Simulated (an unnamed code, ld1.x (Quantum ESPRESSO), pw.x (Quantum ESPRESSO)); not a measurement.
Equation-of-state test of one PAW potential (barium (Ba))

Ba, PAW, made with ld1.x (Quantum ESPRESSO) 7.5 (PBE, scalar-relativistic). Core [Kr] 4d10, reference 5s2 5p6 5d0 6s2 6p0. Waves: 5s (bound): rcut 2.35, rcutus 2.75 bohr; 6s (bound): rcut 2.35, rcutus 2.75 bohr; 5p (bound): rcut 2.50, rcutus 3.00 bohr; 6p (bound, empty): rcut 2.50, rcutus 3.00 bohr; 5d (bound, empty): rcut 3.00, rcutus 3.45 bohr; 5d channel at 2 Ry: rcut 3.00, rcutus 3.45 bohr. Local part: all-electron potential smoothed inside 3.30 bohr (lloc = -1). Core correction: Bessel-smoothed model core, default radius (core density twice the valence density). Augmentation charge: BESSEL, radius 2.60 bohr.

Atomic tests: configuration tests: 1 of 7 tests not solved or not reliable; lowest eigenvalue of the overlap operator: -0.04 (s channel); it is negative, so in a basis up to 400 Ry S is not positive definite.

Crystal test: diamond Ba in pw.x 7.5, no spin, 8³ k-points, Fermi–Dirac smearing 0.01 Ry, cutoffs 40/320 Ry. The lattice is a test structure that the element need not adopt, and mesh and smearing are coarse.

pw.x input:

```
&control
  calculation='scf', prefix='x', pseudo_dir='./', outdir='./tmp', tstress=.true., disk_io='none'
/
&system
  ibrav=0, nat=2, ntyp=1, ecutwfc=40, ecutrho=320, nbnd=18,
  occupations='smearing', smearing='fd', degauss=0.01
/
&electrons
  conv_thr=1e-09, mixing_beta=0.4, electron_maxstep=70
/
ATOMIC_SPECIES
Ba 1.0 Ba.UPF
CELL_PARAMETERS angstrom
  0.00000000 3.86804928 3.86804928
  3.86804928 0.00000000 3.86804928
  3.86804928 3.86804928 0.00000000
ATOMIC_POSITIONS crystal
Ba 0.0000 0.0000 0.0000
Ba 0.2500 0.2500 0.2500
K_POINTS automatic
8 8 8 0 0 0
```

```bash
pw.x < Ba.scf.in > Ba.scf.out
```

Problem. How does the run end?

Solution. Failed (cdiaghg: S matrix not positive definite). The atomic test gives a lowest overlap eigenvalue of -0.04 in the s channel. The largest radius (3.45 bohr) exceeds half the bond length (3.17 bohr), so the spheres overlap, which is one possible source of error among others. The ghost test of this file was not conclusive. Its overlap operator is not positive definite. Atomic configuration tests: 1 of 7 tests not solved or not reliable. The log shows:

```
Message from routine setup:
     using ibrav=0 with symmetry is DISCOURAGED, use correct ibrav instead
     lattice parameter (alat)  =      10.3373  a.u.
     unit-cell volume          =     781.0927 (a.u.)^3
     number of electrons       =        20.00
     number of Kohn-Sham states=           18
     kinetic-energy cutoff     =      40.0000  Ry
     charge density cutoff     =     320.0000  Ry
     scf convergence threshold =      1.0E-09
     Exchange-correlation= SLA  PW   PBX  PBC
     number of k points=    29  Fermi-Dirac smearing, width (Ry)=  0.0100
     iteration #  1     ecut=    40.00 Ry     beta= 0.40
     total energy              =    -872.22304286 Ry
     estimated scf accuracy    <       0.06724926 Ry
     iteration #  2     ecut=    40.00 Ry     beta= 0.40
     total energy              =    -872.22180967 Ry
     estimated scf accuracy    <       0.02262634 Ry
     iteration #  3     ecut=    40.00 Ry     beta= 0.40
     total energy              =    -872.22729536 Ry
     estimated scf accuracy    <       0.00023574 Ry
     iteration #  4     ecut=    40.00 Ry     beta= 0.40
     c_bands:  3 eigenvalues not converged
     c_bands:  1 eigenvalues not converged
     c_bands:  1 eigenvalues not converged
     Error in routine cdiaghg (66):
     S matrix not positive definite
```
